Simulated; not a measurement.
# Polymorphs of Sr4NbO

All numbers below come from DFT PBE, scalar-relativistic, plane waves, PAW. Settings: cutoff 420 eV, Γ-centred meshes spaced at most about 0.3 Å⁻¹, and about 0.25 Å⁻¹ or finer for metals (2π included), Gaussian smearing. Spin is collinear in cells that carry moments; the others ran without spin or lost their moments.

Energies over the elements count from the elements' standard structures at the same level (O₂ as a molecule), with no fitted energy shifts.

These are static total energies at zero pressure. The comparison covers the computed candidates alone. A magnetic state wasn't ruled out in cells without spin, among them P4/mmm at 29.6 Å³/atom, P4/mmm at 31.5 Å³/atom. The magnetic state reached may not be the lowest.

Invented guesses were relaxed alike, and ends that match in structure, energy and magnetic state were merged. ΔE counts from the first row. Coordination counts Nb or Sr atoms around O (for each partner element, those within 1.25 times its shortest distance or 1.15 times the sum of covalent radii, where it is the nearest in units of that sum or under 1.3; the shortest distance is added where it is long for a bond). The ends were matched against large subsets of the Crystallography Open Database and the Materials Project, so a missing match doesn't prove that a structure is unreported.

| # | reached from | type and space group | atoms | Å³/atom | coordination | ΔE (meV/atom) | gap on mesh (eV) | moments | in databases |
| --- | --- | --- | --- | --- | --- | --- | --- | --- | --- |
| 1 | Ti4CuAg type (P4/mmm) | P4/mmm (No. 123) | 6 | 29.6 | O 8 | 0 | 0.00 | none | no match |
| 2 | KCeF4 type (P4/mmm) | P4/mmm (No. 123) | 6 | 31.5 | O 8 | 380 | 0.00 | none | no match |
| 3 | SrCaAl4 type (F-43m) | F-43m (No. 216) | 6 | 39.4 | O 12 from 4.1 Å | 1349 | 0.00 | parallel, 3.3 μB, with smaller opposite ones on O | no match |

The lowest: Space group P4/mmm (No. 123), tetragonal, a = 3.388 Å, c = 15.447 Å. Around Sr on its first site lie 4 O at 2.85 Å, 1 Sr at 3.09 Å and 4 Sr at 3.39 Å; Sr on its second site has 4 Sr at 3.39 Å and 4 Nb at 3.46 Å; around Nb lie 4 Nb at 3.39 Å and 8 Sr at 3.46 Å; around O lie 8 Sr at 2.85 Å and 4 O at 3.39 Å. Its energy over the elements is −0.19 eV/atom. A negative formation energy is needed for stability but isn't enough: competing phases decide. An observed structure of this formula, if there is one, may be missing.

```
CELL_PARAMETERS angstrom
3.38805 0.00000 0.00000
0.00000 3.38805 0.00000
0.00000 0.00000 15.44749
ATOMIC_POSITIONS crystal
Sr 0.50000 0.50000 0.10004
Sr 0.00000 0.00000 0.66176
Sr 0.00000 0.00000 0.33824
Sr 0.50000 0.50000 0.89996
Nb 0.50000 0.50000 0.50000
O 0.00000 0.00000 0.00000
```

The second: Space group P4/mmm (No. 123), tetragonal, a = 5.104 Å, c = 7.258 Å. Sr is surrounded by 2 O at 3.05 Å, 2 Nb at 3.22 Å, 1 Sr at 3.32 Å, 4 Sr at 3.61 Å and 1 Sr at 3.93 Å; Nb has 8 Sr at 3.22 Å; around O lie 8 Sr at 3.05 Å. Counting Nb or Sr atoms around O, the first and the second both have O 8. Cells relaxed within their symmetry can be saddle points.

Space group P4/mmm (No. 123). a = 5.104 Å, b = 5.104 Å, c = 7.258 Å, α = 90.00°, β = 90.00°, γ = 90.00°
| atom | site | symmetry | x | y | z |
| --- | --- | --- | --- | --- | --- |
| Sr | 4i | 2mm. | 0.5000 | 0.0000 | 0.7711 |
| Nb | 1d | 4/mmm | 0.5000 | 0.5000 | 0.5000 |
| O | 1a | 4/mmm | 0.0000 | 0.0000 | 0.0000 |

Some types were kept out of the candidates beforehand, so the set may lack a known form.
